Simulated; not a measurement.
All numbers below come from DFT PBE, scalar-relativistic, plane waves, PAW. All cells share a 420 eV cutoff and Γ-centred k meshes spaced about 0.3 Å⁻¹ or finer (0.25 for metals, 2π included). No spin polarisation.

All energies are static (0 K, no zero-point motion).

Compare these two cells of LiZr4N3, each relaxed at this level.

A.

```yaml
crystal:
  lattice:
    - [3.24324, 0.00000, 0.00000]
    - [-1.62162, 2.80873, 0.00000]
    - [0.00000, 0.00000, 26.43994]
  atoms:
    - { symbol: Li, position: [0.66667, 0.33333, 0.75000] }
    - { symbol: Li, position: [0.33333, 0.66667, 0.25000] }
    - { symbol: Zr, position: [0.00000, 0.00000, 0.85166] }
    - { symbol: Zr, position: [0.66667, 0.33333, 0.94838] }
    - { symbol: Zr, position: [0.00000, 0.00000, 0.14834] }
    - { symbol: Zr, position: [0.33333, 0.66667, 0.05162] }
    - { symbol: Zr, position: [0.00000, 0.00000, 0.64834] }
    - { symbol: Zr, position: [0.66667, 0.33333, 0.55162] }
    - { symbol: Zr, position: [0.00000, 0.00000, 0.35166] }
    - { symbol: Zr, position: [0.33333, 0.66667, 0.44838] }
    - { symbol: N, position: [0.33333, 0.66667, 0.89949] }
    - { symbol: N, position: [0.66667, 0.33333, 0.10051] }
    - { symbol: N, position: [0.00000, 0.00000, 0.00000] }
    - { symbol: N, position: [0.33333, 0.66667, 0.60051] }
    - { symbol: N, position: [0.66667, 0.33333, 0.39949] }
    - { symbol: N, position: [0.00000, 0.00000, 0.50000] }
```

B.

```yaml
crystal:
  lattice:
    - [1.62505, 0.93822, 12.99658]
    - [-1.62505, 0.93822, 12.99658]
    - [0.00000, -1.87644, 12.99658]
  atoms:
    - { symbol: Li, position: [0.00000, 0.00000, 0.00000] }
    - { symbol: Zr, position: [0.39959, 0.39959, 0.39959] }
    - { symbol: Zr, position: [0.13168, 0.13168, 0.13168] }
    - { symbol: Zr, position: [0.86832, 0.86832, 0.86832] }
    - { symbol: Zr, position: [0.60041, 0.60041, 0.60041] }
    - { symbol: N, position: [0.76537, 0.76537, 0.76537] }
    - { symbol: N, position: [0.50000, 0.50000, 0.50000] }
    - { symbol: N, position: [0.23463, 0.23463, 0.23463] }
```

Question: Which would you expect to be lower, and how large is the difference?

Answer: B is lower, by 8 meV/atom. A has space group P6_3/mmc (No. 194), 15.1 Å³/atom and no gap on its mesh; B has space group R-3m (No. 166), 14.9 Å³/atom and no gap. Counting N atoms around Li and Zr (those within 1.25 times the shortest such distance or 1.15 times the sum of covalent radii; a plus sign parts nearer from farther groups; the shortest distance is added where it is long for a bond; a slash parts the counts of unlike sites), A has Li 6+6 from 4.4 Å, Zr 3/6 and B has Li 6 from 4.3 Å, Zr 3/6. In A, around Li lie 6 Li at 3.24 Å and 6 Zr at 3.28 Å; Zr on its first site is surrounded by 3 N at 2.26 Å, 9 Zr at 3.17–3.24 Å and 3 Li at 3.28 Å; N on a site of symmetry 3m has 6 Zr at 2.26–2.28 Å; 2 more sites not described. In B, Li is surrounded by 6 Zr at 3.19 Å and 6 Li at 3.25 Å; around Zr on its first site lie 3 N at 2.26 Å, 9 Zr at 3.17–3.25 Å and 3 Li at 3.19 Å; N on a site of symmetry 3m has 6 Zr at 2.26–2.27 Å; 2 more sites not described. Both come from trial cells of a structure search.

For metals, differences of a few meV/atom aren't resolved. Trial moments fell under 0.15 μB along the way in P6_3/mmc and R-3m; another start might hold them. With atoms moved at random, A and B came back.

Wall-clock times with 8 to 16 atoms in the input, where recorded: PBE single point (2 runs), 19 to 21 s each; PBE cell relaxation (2 runs), 2.6 to 2.7 min each. They ran on one thread of Intel Xeon 6975P-C (Granite Rapids). Launch command: `dft run input.yaml --threads 1 --pin off --max-ram 2560MiB --backend cpu --events-out ev --progress --plain --runs-dir out`. The times give a sense of scale, and aren't a controlled comparison. The hosts were shared, so the times are rough. The program was a development build.
